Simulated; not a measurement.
ScH₃ (P6_3/m) at 2 levels of theory

One geometry, relaxed with PBE; plane waves with PAW potentials, scalar-relativistic. No spin polarisation. Gaps are the least over mesh and band path; pressure is positive in compression.

```cif
data_structure
_symmetry_space_group_name_H-M 'P6_3/m'
_symmetry_Int_Tables_number 176
_cell_length_a 5.1407
_cell_length_b 5.1407
_cell_length_c 3.1920
_cell_angle_alpha 90.000
_cell_angle_beta 90.000
_cell_angle_gamma 120.000
_cell_volume 73.05
loop_
_atom_site_label
_atom_site_type_symbol
_atom_site_symmetry_multiplicity
_atom_site_Wyckoff_symbol
_atom_site_fract_x
_atom_site_fract_y
_atom_site_fract_z
_atom_site_occupancy
Sc1 Sc 2 d 0.33333 0.66667 0.75000 1
H1 H 6 h 0.68248 0.09199 0.75000 1
```

```
level  cutoff (eV)  k mesh  gap (eV)  pressure (GPa)
  PBE          420   6×6×8      2.38             0.0
```

**Question.** What comes out on the same cell with PBEsol?

**Answer.**
```tsv
level	cutoff (eV)	k mesh	gap (eV)	pressure (GPa)
PBEsol	420	6×6×8	2.25	-2.4
```

The structure comes from a generated guess; another structure or a mixture of phases may lie lower.

Wall-clock times with 8 atoms in the input, where recorded: PBE cell relaxation, 12 s; PBEsol single point, 48 s; PBE single point, 49 s. They ran on one thread of Arm Neoverse V2. The times give a sense of scale, and aren't a controlled comparison. The hosts were shared, so the times are rough. The program was a development build.
